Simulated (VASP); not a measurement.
Input of a VASP 6.6.1 run:

File INCAR:

```
PREC = Accurate
ENCUT = 520
EDIFF = 1E-6
ISMEAR = 0
SIGMA = 0.1
LREAL = False
LASPH = True
NELM = 150
ALGO = Fast
ISIF = 2
LWAVE = False
LCHARG = False
ISPIN = 2
MAGMOM = 0 1 1 1
LORBIT = 11
LDIPOL = True
IDIPOL = 3
DIPOL = 0.5 0.5 0.500
GGA = PE
NBANDS = 26
```

KPOINTS

```
regular mesh
0
Gamma
  6 4 1
```

Contents of POSCAR:

```
RbO3
1.0
    3.7152356900      0.0000000000      0.0000000000
    0.0000000000      4.7344163600      0.0000000000
    0.0000000000      0.0000000000     17.0000000000
Rb O
1 3
Direct
    0.0000000000      0.0000000000      0.5000000000
    0.0000000000      0.5000000000      0.5000000000
    0.5000000000      0.0000000000      0.4143190400
    0.5000000000      0.0000000000      0.5856809600
```

Potentials or basis: VASP PAW PBE potentials, release 64 (Rb_sv, O).

Command:

```console
$ cat potpaw_PBE.64/Rb_sv/POTCAR potpaw_PBE.64/O/POTCAR > POTCAR
$ mpirun -np 1 vasp_std > vasp.out
```

Estimate the net moment.

5.00 μB per cell.

Estimate the band gap on the k mesh.

none (metal or under the smearing width).

Forces on the atoms (eV/Å):
```
Rb   0.000  0.000  0.000
O    0.000  0.000  0.000
O    0.000  0.000 -0.896
O    0.000  0.000  0.896
```

Timing: the PBE single point behind this (4 atoms in its input) took 5.9 min (wall time) on one MPI rank of Intel Xeon Platinum 8488C (Sapphire Rapids). The host was shared with other jobs, which can slow a run.
